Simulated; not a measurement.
Computed with DFT PBE, scalar-relativistic, plane waves, PAW. Cutoff 420 eV, Γ-centred meshes of about 0.25 Å⁻¹ or finer for metals and 0.3 Å⁻¹ for insulators (2π included), Gaussian smearing. No spin polarisation.

All energies are static (0 K, no zero-point motion).

Two forms of Sn2HgBN3 were relaxed alike.

1.

```
CELL_PARAMETERS angstrom
5.70786 0.00000 0.00000
-2.85393 4.94315 0.00000
0.00000 0.00000 7.88126
ATOMIC_POSITIONS crystal
Sn 0.33333 0.66667 0.50000
Sn 0.66667 0.33333 0.50000
B 0.00000 0.00000 0.50000
Hg 0.00000 0.00000 0.00000
N 0.25744 0.00000 0.50000
N 0.00000 0.25744 0.50000
N 0.74256 0.74256 0.50000
```

2.

```
CELL_PARAMETERS angstrom
3.32412 0.00000 0.00000
0.00000 3.32712 4.60579
0.00000 -3.32712 4.60579
ATOMIC_POSITIONS crystal
Sn 0.50000 0.92397 0.43444
Sn 0.50000 0.43444 0.92397
B 0.00000 0.93301 0.93301
Hg 0.00000 0.40015 0.40015
N 0.00000 0.77148 0.77148
N 0.00000 0.20800 0.82894
N 0.00000 0.82894 0.20800
```

Question: Which form is favoured at zero pressure, and by what margin per atom?

Answer: Cell 2 is lower, by 88 meV/atom. Cell 1 has space group P-62m (No. 189), 31.8 Å³/atom and no gap on its mesh; cell 2 has space group Amm2 (No. 38), 14.6 Å³/atom and no gap. The shortest distance is 1.47 Å (B–N) in cell 1 and 1.49 Å (B–N) in cell 2. Even the lower one lies +0.26 eV/atom against the reference forms of the elements (uncorrected), so neither is stable at this level. In cell 1, around Sn lie 3 N at 2.15 Å; B has 3 N at 1.47 Å, 6 Sn at 3.30 Å and 2 Hg at 3.94 Å; Hg has 2 B at 3.94 Å and 6 N at 4.21 Å (long contacts); N is surrounded by 1 B at 1.47 Å, 2 Sn at 2.15 Å, 2 N at 2.55 Å, 2 Sn at 3.61 Å, 4 N at 3.73 Å and 2 Hg at 4.21 Å. In cell 2, Sn is surrounded by 2 N at 2.27 Å and 2 N at 2.48 Å; B has 3 N at 1.49 Å; Hg has 2 N at 2.34 Å; N on a site of symmetry mm2 has 1 B at 1.49 Å and 4 Sn at 2.48 Å; 1 more site not described. Both come from trial cells of a structure search, whose lowest cell (C2, 24.4 Å³/atom) lies 0.34 eV/atom below the lower of the two.

No dispersion correction is applied, so the spacing and binding between layers, chains or molecules are poorly described (P-62m), and this can change margins and order among such cells. These runs have no spin–orbit coupling, which can matter for Hg. Cells relaxed within their symmetry can be saddle points. Some structure types and database cells were kept out of the candidates from the start, so a known form may be missing.

Time and hardware: 3 of the runs behind this (PBE cell relaxation; inputs of 7 atoms) took 35 s to 5.5 min of wall time each, on 1 to 4 threads of Arm Neoverse V1. Launch command of the longest: `dft run input.yaml --threads 1 --pin off --max-ram 2560MiB --backend cpu --events-out ev --progress --plain --runs-dir out`. The hosts were shared with other jobs. The program was a development build.
